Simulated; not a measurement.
The calculation used DFT PBE, scalar-relativistic, plane waves, PAW. Cutoff 420 eV, Γ-centred meshes of about 0.25 Å⁻¹ or finer for metals and 0.3 Å⁻¹ for insulators (2π included), Gaussian smearing. No spin polarisation.

All energies are static (0 K, no zero-point motion).

Compare these two cells of Ir4Pt3, each relaxed at this level.

A.

```yaml
crystal:
  lattice:
    - [3.69021, 0.00000, 0.00000]
    - [0.00000, 3.69021, 0.00000]
    - [0.00000, 0.00000, 8.99717]
  atoms:
    - { symbol: Ir, position: [0.00000, 0.50000, 0.78661] }
    - { symbol: Ir, position: [0.50000, 0.00000, 0.78661] }
    - { symbol: Ir, position: [0.00000, 0.50000, 0.21339] }
    - { symbol: Ir, position: [0.50000, 0.00000, 0.21339] }
    - { symbol: Pt, position: [0.00000, 0.50000, 0.50000] }
    - { symbol: Pt, position: [0.50000, 0.00000, 0.50000] }
    - { symbol: Pt, position: [0.00000, 0.00000, 0.00000] }
```

B.

```yaml
crystal:
  lattice:
    - [2.77112, 0.00000, 0.00000]
    - [-1.38556, 2.39986, 0.00000]
    - [0.00000, 0.00000, 15.80703]
  atoms:
    - { symbol: Ir, position: [0.33333, 0.66667, 0.35900] }
    - { symbol: Ir, position: [0.66667, 0.33333, 0.64100] }
    - { symbol: Ir, position: [0.66667, 0.33333, 0.93220] }
    - { symbol: Ir, position: [0.33333, 0.66667, 0.06780] }
    - { symbol: Pt, position: [0.00000, 0.00000, 0.21302] }
    - { symbol: Pt, position: [0.00000, 0.00000, 0.78698] }
    - { symbol: Pt, position: [0.00000, 0.00000, 0.50000] }
```

Task: Which form is favoured at zero pressure, and by what margin per atom?

Result: B is lower, by 0.53 eV/atom. A has space group P4/mmm (No. 123), 17.5 Å³/atom and no gap on its mesh; B has space group P-3m1 (No. 164), 15.0 Å³/atom and no gap. Counting all near atoms (those within 1.25 times the shortest distance at each site; a slash parts the counts of unlike sites), A has Ir 7, Pt 6/8 and B has Ir 12, Pt 12. The denser one is the lower, and pressure would at first widen the difference. Even the lower one lies +0.11 eV/atom against the reference forms of the elements (uncorrected), so neither is stable at this level. In A, around Ir lie 3 Pt at 2.58–2.66 Å and 4 Ir at 2.61 Å; Pt on a site of symmetry mmm is surrounded by 2 Ir at 2.58 Å and 4 Pt at 2.61 Å; around Pt on a site of symmetry 4/mmm lie 8 Ir at 2.66 Å. In B, around Ir on its first site lie 6 Pt at 2.74–2.81 Å and 6 Ir at 2.77 Å; Ir on its second site has 9 Ir at 2.67–2.77 Å and 3 Pt at 2.80 Å; around Pt on a site of symmetry 3m lie 6 Pt at 2.77 Å and 6 Ir at 2.80–2.81 Å; 1 more site not described. Both come from trial cells of a structure search.

Spin–orbit coupling, which can matter for Ir and Pt, is left out. Trial moments fell under 0.15 μB along the way in P4/mmm and P-3m1; another start might hold them. With atoms moved at random, B came back. A had no clear such test and can be a saddle point.

Wall-clock times, where recorded: PBE single point (2 runs, 7 atoms), 13 to 40 s each on one thread; PBE cell relaxation (2 runs, 7 atoms), 90 s to 2 min each on one thread; PBE phonon run, 22 min on 3 threads. They ran on Arm Neoverse V2. Launch command of the longest: `dft run input.yaml --threads 3 --pin off --max-ram 7680MiB --backend cpu --events-out ev --progress --plain --runs-dir out`. This isn't a like-for-like benchmark. The hosts were shared, so the times are rough. The program was a development build.
